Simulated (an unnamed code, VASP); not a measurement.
# Si31O64 (V_Si): VASP beside the unnamed code

One calculation is typed for both programs; each brings its own data sets. How far apart do they land? Of the first pair: The structure shown is the start of the unnamed-code relaxation below; VASP solves that cell, so the two are compared at the walk's first step.

Method: plane waves, with VASP 6.6.1 beside it; r2SCAN, in the unnamed code.

### Step 1. Starting point

The cell holds 95 atoms: 31 Si and 64 O. Cell: a = 9.926 Å, b = 9.926 Å, c = 11.836 Å, α = 53.4°, β = 53.4°, γ = 73.2°. It derives from SiO2 (SiO2 (P4_2/mnm)). Nearest the centre at fractional (0.500, 0.500, 0.500): O84 at 1.73 Å, O47 at 1.76 Å, O88 at 1.77 Å, O45 at 1.79 Å, O86 at 1.80 Å, O82 at 1.82 Å, Si26 at 2.65 Å, Si6 at 2.65 Å. The cell carries charge −3.

### Step 2. The unnamed code: relaxation, r2SCAN

The unnamed code runs on its PAW soft_1 files.

The two programs are compared at the cell with which this relaxation starts, whose forces are those of its first step.

File input.yaml:

```yaml
crystal:
  lattice:
    - [0.0, 8.36959071, 5.3368095]
    - [8.36959071, 0.0, 5.3368095]
    - [8.36959071, 8.36959071, 0.0]
  atoms:
    - { symbol: Si, position: [0.0, 0.0, 0.0] }
    - { symbol: Si, position: [0.25, 0.25, 0.25] }
[... 1 atom line left out ...]
    - { symbol: Si, position: [0.375, 0.375, 0.375] }
[... 1 atom line left out ...]
    - { symbol: O, position: [0.25, 0.25, 0.40305167] }
[... 1 atom line left out ...]
    - { symbol: O, position: [0.25, 0.25, 0.09694833] }
[... 1 atom line left out ...]
    - { symbol: O, position: [0.27805167, 0.47194833, 0.125] }
[... 1 atom line left out ...]
    - { symbol: O, position: [0.47194833, 0.27805167, 0.125] }
[... 2 atom lines left out ...]
    - { symbol: Si, position: [0.125, 0.125, 0.625] }
[... 2 atom lines left out ...]
    - { symbol: O, position: [0.25, 0.25, 0.90305167] }
[... 1 atom line left out ...]
    - { symbol: O, position: [0.25, 0.25, 0.59694833] }
[... 1 atom line left out ...]
    - { symbol: O, position: [0.27805167, 0.47194833, 0.625] }
    - { symbol: O, position: [0.22194833, 0.02805167, 0.875] }
[... 2 atom lines left out ...]
    - { symbol: Si, position: [0.25, 0.75, 0.25] }
    - { symbol: Si, position: [0.125, 0.625, 0.125] }
[... 2 atom lines left out ...]
    - { symbol: O, position: [0.25, 0.75, 0.40305167] }
[... 10 atom lines left out ...]
    - { symbol: O, position: [0.0, 0.5, 0.65305167] }
[... 1 atom line left out ...]
    - { symbol: O, position: [0.0, 0.5, 0.84694833] }
[... 1 atom line left out ...]
    - { symbol: O, position: [0.02805167, 0.72194833, 0.875] }
    - { symbol: O, position: [0.27805167, 0.97194833, 0.625] }
    - { symbol: O, position: [0.22194833, 0.52805167, 0.875] }
    - { symbol: O, position: [0.47194833, 0.77805167, 0.625] }
    - { symbol: Si, position: [0.5, 0.0, 0.0] }
[... 4 atom lines left out ...]
    - { symbol: O, position: [0.75, 0.25, 0.40305167] }
    - { symbol: O, position: [0.5, 0.0, 0.34694833] }
    - { symbol: O, position: [0.75, 0.25, 0.09694833] }
[... 2 atom lines left out ...]
    - { symbol: O, position: [0.72194833, 0.02805167, 0.375] }
[... 2 atom lines left out ...]
    - { symbol: Si, position: [0.75, 0.25, 0.75] }
    - { symbol: Si, position: [0.625, 0.125, 0.625] }
    - { symbol: Si, position: [0.875, 0.375, 0.875] }
    - { symbol: O, position: [0.5, 0.0, 0.65305167] }
    - { symbol: O, position: [0.75, 0.25, 0.90305167] }
[... 1 atom line left out ...]
    - { symbol: O, position: [0.75, 0.25, 0.59694833] }
    - { symbol: O, position: [0.52805167, 0.22194833, 0.875] }
[... 2 atom lines left out ...]
    - { symbol: O, position: [0.97194833, 0.27805167, 0.625] }
[... 2 atom lines left out ...]
    - { symbol: Si, position: [0.625, 0.625, 0.125] }
    - { symbol: Si, position: [0.875, 0.875, 0.375] }
    - { symbol: O, position: [0.5, 0.5, 0.15305167] }
[... 2 atom lines left out ...]
    - { symbol: O, position: [0.75, 0.75, 0.09694833] }
    - { symbol: O, position: [0.52805167, 0.72194833, 0.375] }
    - { symbol: O, position: [0.77805167, 0.97194833, 0.125] }
    - { symbol: O, position: [0.72194833, 0.52805167, 0.375] }
    - { symbol: O, position: [0.97194833, 0.77805167, 0.125] }
    - { symbol: Si, position: [0.75, 0.75, 0.75] }
    - { symbol: Si, position: [0.625, 0.625, 0.625] }
    - { symbol: Si, position: [0.875, 0.875, 0.875] }
    - { symbol: O, position: [0.5, 0.5, 0.65305167] }
[... 1 atom line left out ...]
    - { symbol: O, position: [0.5, 0.5, 0.84694833] }
[... 4 atom lines left out ...]
    - { symbol: O, position: [0.97194833, 0.77805167, 0.625] }
  host:
    repeats: [2, 2, 2]
    atoms:
      - { symbol: Si, position: [0.0, 0.0, 0.0] }
      - { symbol: Si, position: [0.5, 0.5, 0.5] }
      # ... 10 more atoms of the perfect host
total_charge: -3
basis:
  ecutwfc: 500
  xc_grid: 2
hamiltonian:
  xc: r2scan
  pseudopotentials: { kind: paw, paw: { folder: soft_1 } }
kpoints:
  mp_grid: { grid: [1, 1, 1], shift: [0.25, 0.25, 0.25] }
magnetization:
  spin_polarized: true
  initial_magnetization: 1
  spin_locking: { lock_magnetization: hard }
scf:
  occupations: { method: fixed }
  max_iter: 80
output:
  forces: true
  charged_corrections:
    epsilon: [3.41, 3.41, 3.58]
    static_epsilon: [11.6, 11.6, 9.01]
    defect_position: [0.5, 0.5, 0.5]
relax:
  f_tol: 0.02
  max_steps: 80
  random_displacement: { amplitude: 0.05, seed: 6318 }
checkpoint:
  write: "../qm3_M1.relax.run"
  compress: false
  write_wavefunctions: true
  write_every: 100000
```

Command:

```sh
> dft run input.yaml --threads 4 --pin off --max-ram 15073MiB --backend cpu --events-out ev --progress --plain --runs-dir out
```

Numbers of over 12 decimals in the logs are rounded to 6 here.

Log:

```text
Warning: This run holds its total moment fixed (magnetization.spin_locking.lock_magnetization: hard) and mixes its density by anderson or broyden (scf.mixing.algorithm, typed or taken by auto). Slabs with a fixed moment have converged under broyden above another state at the same moment, at the default mixing steps and at smaller ones, and under scf.lower_state_search: standard, light or off a state that such a mixer [...]
Engine: dft, aarch64-unknown-linux-gnu
Pseudopotentials: kind: paw
Pseudopotential: Si, paw, valence charge 4, recommended cutoff 500 eV (meta_gga), soft_1/Si.paw
Pseudopotential: O, paw, valence charge 6, recommended cutoff 500 eV (meta_gga), soft_1/O.paw
Functional definition: r2SCAN
  parameter k0 = 0.174
  parameter k1 = 0.065
  parameter a1 = 4.9479
  exchange = r2scan_x(k0 = k0, k1 = k1, a1 = a1)
  correlation = r2scan_c
Crystal: 95 atoms, lattice volume = 747.688 Å³
Basis set: ecut = 500 eV, 18959 PW (Γ), exchange–correlation on 150×150×180 points (8 copies of the dense FFT grid, shifted against one another)
Bands: 351, of which v1, the nominal top of the filled ones, is band 256 counted from 1 (255 counted from 0)
Symmetry: 1 space group operations
k-points: 1
Non-local potential: Si, projectors of the file, l = 0: 2, l = 1: 2, l = 2: 1
Non-local potential: O, projectors of the file, l = 0: 2, l = 1: 2, l = 2: 1
PAW form: soft (Blöchl's): semilocal exchange-correlation on the pseudo side does not see the compensation charge
PAW frozen core: Si, regenerated for the run's functional (the file was generated under x = pbe(κ = 0.804, μ = 0.219515), c = pbe(β = 0.066725))
PAW frozen core: O, regenerated for the run's functional (the file was generated under x = pbe(κ = 0.804, μ = 0.219515), c = pbe(β = 0.066725))
PAW one-centre angular grid: Si, 302 points (default); XC on 160 Gauss nodes
PAW one-centre angular grid: O, 302 points (default); XC on 160 Gauss nodes
Initial density: superposition of atomic densities (chi_scale 0.1, normalization cell, long waves kept (reshape's long-wave potential 0.29 eV rms))
Starting moments: Σ|m| = 1 μB on 95 of 95 sites
Initial wavefunctions: pseudopotential atomic-orbital guess
Functional: x = r2scan, c = r2scan; τ floored in thin density (d = 2e-4 eV/Å³)
SCF iter   1: F=—  HF=-56271.158307 eV  |F-HF|=—  |Δ(HF+E_count)|=         —  Δρ=6.83e-2 (↑6.83e-2 ↓6.76e-2)  dr2=1.17e2  dr2_τ=4.19e0  dr2_m=2.66e-1  M=1.000 μB ∫|m|=1.027 μB  β_m=1.20  ethr=3.10e-3  ⟨swp⟩=6.0  Hψ=2644  notcnv=0  defer=183
preconditioner: auto → Resta (q_TF=auto, 2.561 Å⁻¹)  ε∞=3.2  [insulator: Δε(μ)=0.345 eV  Ē_g=20.744 eV  n_scr=200 (ndim 8)  ℏωp=30.7 eV  f_vac=0.000  ε∞_Penn≈3.2]
spin=Collinear: Resta preconditioning applied to the charge; magnetization (m = ρ↑ − ρ↓) channel mixes plain (no charge-response kernel on spin).
SCF iter   2: F=—  HF=-56258.747830 eV  |F-HF|=—  |Δ(HF+E_count)|=    1.24e1  Δρ=3.81e-2 (↑3.81e-2 ↓3.80e-2)  dr2=3.63e1  dr2_τ=3.75e-1  dr2_m=4.92e-3  M=1.000 μB ∫|m|=1.140 μB  β_m=1.20  ethr=3.10e-3  ⟨swp⟩=3.0  Hψ=1236  notcnv=0  defer=185  κ⁻¹=1.0e0(r=1)
SCF iter   3: F=—  HF=-56258.347013 eV  |F-HF|=—  |Δ(HF+E_count)|=   4.01e-1  Δρ=1.90e-2 (↑1.85e-2 ↓1.90e-2)  dr2=4.63e0  dr2_τ=9.75e-2  dr2_m=2.55e-2  M=1.000 μB ∫|m|=1.162 μB  β_m=1.20  ethr=3.10e-3  ⟨swp⟩=3.0  Hψ=1188  notcnv=0  defer=186  κ⁻¹=6.4e-2(r=2)
SCF iter   4: F=—  HF=-56259.097165 eV  |F-HF|=—  |Δ(HF+E_count)|=   7.50e-1  Δρ=1.21e-2 (↑1.21e-2 ↓1.19e-2)  dr2=1.49e0  dr2_τ=4.50e-2  dr2_m=1.18e-2  M=1.000 μB ∫|m|=1.171 μB  β_m=1.20  ethr=9.07e-4  ⟨swp⟩=2.0  Hψ=921  notcnv=0  defer=186  κ⁻¹=1.4e-2(r=3)
SCF iter   5: F=—  HF=-56259.450881 eV  |F-HF|=—  |Δ(HF+E_count)|=   3.54e-1  Δρ=5.67e-3 (↑4.11e-3 ↓5.67e-3)  dr2=3.96e-1  dr2_τ=7.88e-3  dr2_m=1.46e-2  M=1.000 μB ∫|m|=1.153 μB  β_m=1.20  ethr=2.92e-4  ⟨swp⟩=3.0  Hψ=923  notcnv=0  defer=187  κ⁻¹=1.6e-3(r=4)
SCF iter   6: F=—  HF=-56259.446439 eV  |F-HF|=—  |Δ(HF+E_count)|=   4.44e-3  Δρ=3.06e-3 (↑2.65e-3 ↓3.06e-3)  dr2=7.15e-2  dr2_τ=4.47e-3  dr2_m=1.44e-2  M=1.000 μB ∫|m|=1.145 μB  β_m=1.20  ethr=7.75e-5  ⟨swp⟩=3.0  Hψ=1034  notcnv=0  defer=187  κ⁻¹=1.2e-3(r=5)
SCF iter   7: F=—  HF=-56259.478532 eV  |F-HF|=—  |Δ(HF+E_count)|=   3.21e-2  Δρ=9.25e-4 (↑6.30e-4 ↓9.25e-4)  dr2=1.04e-2  dr2_τ=3.23e-4  dr2_m=8.28e-4  M=1.000 μB ∫|m|=1.144 μB  β_m=1.20  ethr=1.40e-5  ⟨swp⟩=3.0  Hψ=1030  notcnv=0  defer=187  κ⁻¹=1.1e-4(r=6)
[...]
--- Relaxed structure (8 steps of the walk, 7 accepted, 0 SCFs on fresh bases) ---
  F+E_penalty+E_count = -56265.80764544 eV   max|allowed force component| = 7.832e-3 eV/Å
  atoms:
    - { symbol: Si, position: [-0.000333175, -0.000480355, 0.000760762] }
    - { symbol: Si, position: [0.249151, 0.249020, 0.251316] }
    - { symbol: Si, position: [0.125679, 0.125538, 0.124593] }
    - { symbol: Si, position: [0.377981, 0.377859, 0.374407] }
    - { symbol: O, position: [-0.000249039, -0.000388772, 0.154792] }
    - { symbol: O, position: [0.250374, 0.250257, 0.403223] }
    - { symbol: O, position: [-0.00031332, -0.000472591, 0.347399] }
    - { symbol: O, position: [0.250349, 0.250214, 0.096868] }
    - { symbol: O, position: [0.027448, 0.221402, 0.375933] }
    - { symbol: O, position: [0.276788, 0.471124, 0.126326] }
    - { symbol: O, position: [0.221534, 0.027333, 0.375935] }
    - { symbol: O, position: [0.471258, 0.276667, 0.126319] }
    - { symbol: Si, position: [-0.000350011, -0.000482455, 0.500775] }
    - { symbol: Si, position: [0.261879, 0.261751, 0.738386] }
    - { symbol: Si, position: [0.125672, 0.125530, 0.624976] }
    - { symbol: Si, position: [0.378142, 0.378010, 0.870289] }
    - { symbol: O, position: [-0.000362883, -0.000489237, 0.654163] }
    - { symbol: O, position: [0.249872, 0.249749, 0.905161] }
    - { symbol: O, position: [-0.000432141, -0.000575551, 0.846772] }
    - { symbol: O, position: [0.249840, 0.249694, 0.595951] }
    - { symbol: O, position: [0.026959, 0.220408, 0.876634] }
    - { symbol: O, position: [0.260164, 0.468055, 0.636626] }
    - { symbol: O, position: [0.220553, 0.026807, 0.876640] }
    - { symbol: O, position: [0.468184, 0.260013, 0.636672] }
    - { symbol: Si, position: [-0.000346086, 0.499519, 0.000761222] }
    - { symbol: Si, position: [0.249946, 0.749049, 0.252489] }
    - { symbol: Si, position: [0.122994, 0.626031, 0.126057] }
    - { symbol: Si, position: [0.382286, 0.867956, 0.375569] }
    - { symbol: O, position: [0.00441184, 0.498384, 0.150794] }
    - { symbol: O, position: [0.248711, 0.750602, 0.403382] }
    - { symbol: O, position: [0.00517585, 0.498043, 0.347049] }
    - { symbol: O, position: [0.250091, 0.749248, 0.097929] }
    - { symbol: O, position: [0.027669, 0.722013, 0.375569] }
    - { symbol: O, position: [0.277325, 0.971535, 0.126069] }
    - { symbol: O, position: [0.220315, 0.528605, 0.375905] }
    - { symbol: O, position: [0.470728, 0.778875, 0.125246] }
    - { symbol: Si, position: [-0.00033598, 0.499518, 0.500772] }
    - { symbol: Si, position: [0.250113, 0.749237, 0.749057] }
    - { symbol: Si, position: [0.131254, 0.616884, 0.625961] }
    - { symbol: Si, position: [0.373133, 0.876210, 0.875499] }
[...]
- { symbol: Si, position: [0.499671, -0.000502144, 0.000753515] }
    - { symbol: Si, position: [0.749171, 0.249836, 0.252491] }
    - { symbol: Si, position: [0.626176, 0.122852, 0.126063] }
    - { symbol: Si, position: [0.868096, 0.382139, 0.375587] }
[...]
- { symbol: Si, position: [0.499667, -0.000480614, 0.500765] }
    - { symbol: Si, position: [0.749360, 0.249997, 0.749063] }
    - { symbol: Si, position: [0.617004, 0.131117, 0.625960] }
    - { symbol: Si, position: [0.876350, 0.373004, 0.875495] }
[...]
- { symbol: Si, position: [0.499678, 0.499530, 0.000772866] }
    - { symbol: Si, position: [0.737476, 0.737333, 0.263127] }
    - { symbol: Si, position: [0.621157, 0.621032, 0.131291] }
    - { symbol: Si, position: [0.873660, 0.873515, 0.376565] }
[...]
- { symbol: Si, position: [0.750161, 0.750037, 0.750236] }
    - { symbol: Si, position: [0.621332, 0.621228, 0.627139] }
    - { symbol: Si, position: [0.873640, 0.873501, 0.876939] }
    - { symbol: O, position: [0.499796, 0.499658, 0.661477] }
    - { symbol: O, position: [0.748944, 0.748820, 0.904712] }
    - { symbol: O, position: [0.499660, 0.499564, 0.853050] }
    - { symbol: O, position: [0.748939, 0.748806, 0.598324] }
    - { symbol: O, position: [0.528066, 0.722393, 0.875216] }
    - { symbol: O, position: [0.777782, 0.971720, 0.625628] }
    - { symbol: O, position: [0.722514, 0.527930, 0.875228] }
    - { symbol: O, position: [0.971845, 0.777645, 0.625644] }
```

The job ended after 7.2 min (4 threads of Arm Neoverse V2, shared host; peak memory 4.1 GiB).

[end of part 1 of 2]

[Lines on the potential files, build, host, timing and source positions are cut from VASP's logs without a mark.]

[Logs are printed without paths, hosts, clocks, repeated set-up lines and the standing remarks that a program may print on its own settings, such as how far it seeks lower states.]

[Hosts, paths, dates, database ids (printed as entryN), source tags and the programs' standing remarks are cut or masked in the printed files.]

[VASP runs that did not converge can be left out without a line of their own.]
